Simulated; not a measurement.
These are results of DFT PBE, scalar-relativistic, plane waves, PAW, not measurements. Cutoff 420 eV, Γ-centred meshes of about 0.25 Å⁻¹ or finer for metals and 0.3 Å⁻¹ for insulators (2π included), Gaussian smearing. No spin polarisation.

This relaxed Ta3GeMo cell comes from a structure search over trial cells.

```
Ta Ge Mo
1.0
     3.37165    0.00000    0.00000
     0.00000    3.37165    0.00000
     0.00000    0.00000   14.99460
Ta Ge Mo
6 2 2
Direct
  0.50000 0.50000 0.50000
  0.50000 0.50000 0.70210
  0.50000 0.50000 0.29790
  0.00000 0.00000 0.00000
  0.50000 0.50000 0.89451
  0.50000 0.50000 0.10549
  0.00000 0.00000 0.19898
  0.00000 0.00000 0.80102
  0.00000 0.00000 0.39395
  0.00000 0.00000 0.60605
```

Question: Is it a true minimum?

Answer: As far as tested, yes. The phonons on a 2×2×1 q mesh of the computed 10-atom cell show no imaginary mode. (Phonon run: 10×10×2 k mesh, Gaussian smearing of 0.10 eV.) After random moves of the atoms it relaxes back. The optical modes at Γ run from 53 to 234 cm⁻¹. Around Ta on a site of symmetry 4/mmm lie 8 Mo at 2.87 Å, 2 Ta at 3.03 Å and 4 Ta at 3.37 Å; Ta on a site of symmetry 4mm is surrounded by 4 Mo at 2.79 Å, 4 Ge at 2.81 Å, 2 Ta at 2.89–3.03 Å and 4 Ta at 3.37 Å; around Ge lie 8 Ta at 2.77–2.81 Å, 1 Mo at 2.92 Å, 1 Ta at 2.98 Å and 4 Ge at 3.37 Å; Mo is surrounded by 8 Ta at 2.79–2.87 Å, 1 Ge at 2.92 Å, 1 Mo at 3.18 Å and 4 Mo at 3.37 Å; 2 more sites not described.

Spin–orbit coupling, which can matter for Ta, is left out. Phonons of metals hang on the k mesh and the smearing.

Wall-clock times, where recorded: PBE cell relaxation (10 atoms), 2.7 min on one thread; PBE phonon run, 28 min on 3 threads. They ran on Intel Xeon at 2.7 GHz. Launch command of the longer: `dft run input.yaml --threads 3 --pin off --max-ram 7680MiB --backend cpu --events-out ev --progress --plain --runs-dir out`. This isn't a like-for-like benchmark. The hosts were shared, and the program was a development build.
